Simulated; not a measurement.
## ThB12 (UB12-type structure)

Level of theory: DFT, PBE, scalar-relativistic, no spin polarisation; plane waves to 420 eV with PAW datasets, Γ-centred 6×6×6 mesh, 0.05 eV Gaussian smearing; PAW files: the program's generated set soft_2.

```
Th B
1.0
     0.00000    3.79884    3.79884
     3.79884    0.00000    3.79884
     3.79884    3.79884    0.00000
Th B
1 12
Direct
  0.00000 0.00000 0.00000
  0.83723 0.50000 0.50000
  0.16277 0.50000 0.50000
  0.50000 0.16277 0.83723
  0.50000 0.83723 0.16277
  0.50000 0.50000 0.83723
  0.16277 0.83723 0.50000
  0.83723 0.16277 0.50000
  0.50000 0.50000 0.16277
  0.50000 0.83723 0.50000
  0.16277 0.50000 0.83723
  0.50000 0.16277 0.50000
  0.83723 0.50000 0.16277
```

The structure was built from a prototype; whether the compound forms in it isn't claimed.

The geometry was relaxed with PBE and stays fixed; the gap of the first row includes a band path, the others are on their meshes. A negative pressure means that the level wants a smaller cell.

| level | k-mesh | gap (eV) | P (GPa) | f electrons (Löwdin) | rough cost (core-min) |
| --- | --- | --- | --- | --- | --- |
| PBE | 6×6×6 | metal | 0.1 | 0.71 | – |

(1) Give the gap and the pressure for PBEsol (6×6×6).

(2) And under r²SCAN (6×6×6, 500 eV): gap, pressure?

(3) And under LDA (6×6×6): gap, pressure?

(4) And under PBE with spin–orbit coupling (6×6×6): gap, pressure?

Answers:

(1) Gap zero (metallic), pressure -3.3 GPa; cost of the order of 12 core-seconds.

(2) Gap zero (metallic), pressure 0.2 GPa; cost about 25 core-seconds.

(3) Gap zero (metallic), pressure -8.1 GPa; cost of the order of 12 core-seconds.

(4) Gap zero (metallic), pressure 0.0 GPa; cost of the order of 80 core-seconds.

**Why the levels differ.**

To first order a pressure P at this geometry moves the equilibrium volume by ΔV/V ≈ P/B0, with B0 = 231 GPa from PBE's equation of state: PBEsol −3.35/230.5 = −1.5 %, about 8.3 Å³/atom; LDA −8.06/230.5 = −3.5 %, about 8.1 Å³/atom (from 8.43). These are estimates, not relaxations.

The pressures rise from LDA over PBEsol to PBE. The gradient terms favour an uneven density and so weaken the binding; PBEsol's are smaller than PBE's, and LDA has none.

Pressures are a third of the stress tensor's trace; costs are rough, on shared cores.
